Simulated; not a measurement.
# Single run: Be

The command:

```bash
dft run input.yaml --threads 1 --pin off --max-ram 2560MiB --backend cpu --events-out ev --progress --plain --runs-dir out
```

Input:

```yaml
crystal:
  lattice:
    - [3.33008414, 1.92775439, -0.00335832]
    - [-1.11191601, 1.93102358, 0.02493335]
    - [1.08691729, 1.96170796, 3.53018083]
  atoms:
    - { symbol: Be, position: [0.070867, 0.37591, 0.242258] }
    - { symbol: Be, position: [0.536203, 0.925742, 0.238938] }
    - { symbol: Be, position: [0.477444, 0.094512, 0.723004] }
    - { symbol: Be, position: [0.967086, 0.622727, 0.713993] }
kpoints:
  mp_grid: { grid: [5, 8, 5], shift: [0.0, 0.0, 0.5] }
magnetization:
  spin_polarized: false
scf:
  occupations: { method: fermi_dirac, width: 0.1475 }
hamiltonian:
  pseudopotentials: { kind: paw }
  xc: rpbe
basis:
  ecutwfc: 500
output:
  forces: true
  stress: true
  eigenvalues: true
  write_density: true
  write_potential: true
  elf: true
  volumetric_format: npy
```

Origin of the cell: a known structure type with other elements, at an estimated volume, so it need not be a known compound.

Output (shortened):

```
Pseudopotentials: kind: paw
Pseudopotential: Be, paw, valence charge 2, recommended cutoff 420 eV (normal), Be.paw
Functional definition: RPBE
  exchange = rpbe_x(kappa = kappa, mu = beta*pi^2/3)
  correlation = pbe_c(beta = beta)
Crystal: 4 atoms, lattice volume = 30.171 Å³
Basis set: ecut = 500 eV, 767 PW (Γ), exchange–correlation on 60×36×64 points (8 copies of the dense FFT grid, shifted against one another)
Bands: 8, of which v1, the nominal top of the filled ones, is band 4 counted from 1 (3 counted from 0)
Symmetry: 1 space group operations
Space group: P1 (ITA 1), of the structure as read, at distance tolerance 3.1e-5 Å
k-points: 101 of 200 (time reversal used)
[… 2 lines left out …]
Initial density: superposition of atomic densities (neutral atoms: chi_scale 0, normalization atom), corrected by the library's trained network
Functional: x = rpbe, c = pbe(β = 0.066725)
SCF iter   1: F=—  HF=-374.439946 eV  Δρ=2.70e-3  dr2=1.65e-3
SCF iter   2: F=—  HF=-374.440873 eV  Δρ=1.67e-3  dr2=6.30e-4
SCF iter   3: F=—  HF=-374.440794 eV  Δρ=8.58e-5  dr2=4.61e-6
SCF iter   4: F=—  HF=-374.440795 eV  Δρ=2.57e-5  dr2=2.98e-7
SCF iter   5: F=-374.440795 eV  HF=-374.440795 eV  Δρ=9.20e-6  dr2=4.13e-8
SCF iter   6: F=-374.440795 eV  HF=-374.440795 eV  Δρ=2.15e-6  dr2=2.30e-9
SCF 1 converged in 6 iterations: F = -374.440795 eV  dr2 = 2.30e-9
SCF converged after 6 iterations
Free energy (F): -374.440795 eV
Harris-Foulkes:  -374.440795 eV  (|F-HF|=1.49e-9)
Internal energy: -374.424013 eV  (E = F + TS)
E sigma→0 (E₀):  -374.432404 eV
Entropy (-TS):   -0.016782 eV (-4.196 meV/atom)
Fermi energy:    8.637716 eV
--- Per-component energies (eV) ---
  E_band       = 27.547771
  E_kinetic    = 86.834522
  E_local      = 11.680904  (includes V_loc(G=0)·N_el)
  E_nonlocal   = 17.753184
  E_hartree    = 0.556498
  E_xc         = -80.315664
  E_vxc        = -84.505682  (∫ρ·V_xc dr)
  E_paw        = -242.020716  (= ΣΔE_a)
  E_vpaw       = -5.328085  (= ΣTr[D̂ρ^β])
  E_aug_tail   = -0.000002  (compensation charges beyond the density's cutoff)
  E_ewald      = -168.886875
  E_core_change = -0.025863  (= ΣΔE_core)
  E_smearing   = -0.016782  (= −TS)
  Σ components = -374.440795   (vs F -374.440795, Δ=0.00e0)
--- Forces (eV/Å), atoms counted from 1 ---
  atom   1  Be    -1.123402    -0.559968    -0.838079
  atom   2  Be     1.213011    -0.353395    -0.577222
  atom   3  Be    -0.517241     0.501982     0.366361
  atom   4  Be     0.427631     0.411380     1.048941
  max |Σ_I F_I| component: 1.01e-6 eV/Å
--- Stress (GPa, compression-positive) ---
       11.761218       1.981555       1.308751
        1.981556      10.935894      -2.029445
        1.308751      -2.029445      12.609733
  P = ⅓ Tr σ = 11.7689 GPa (117.689 kbar)
```

Caveats: forces of this functional can be a tenth off on datasets made under PBE; the k mesh is coarse if the cell is a metal.

It ran for 3.9 s on 1 thread of Arm Neoverse V2 (shared host), peak memory 0.31 GiB, from the program's own first density.
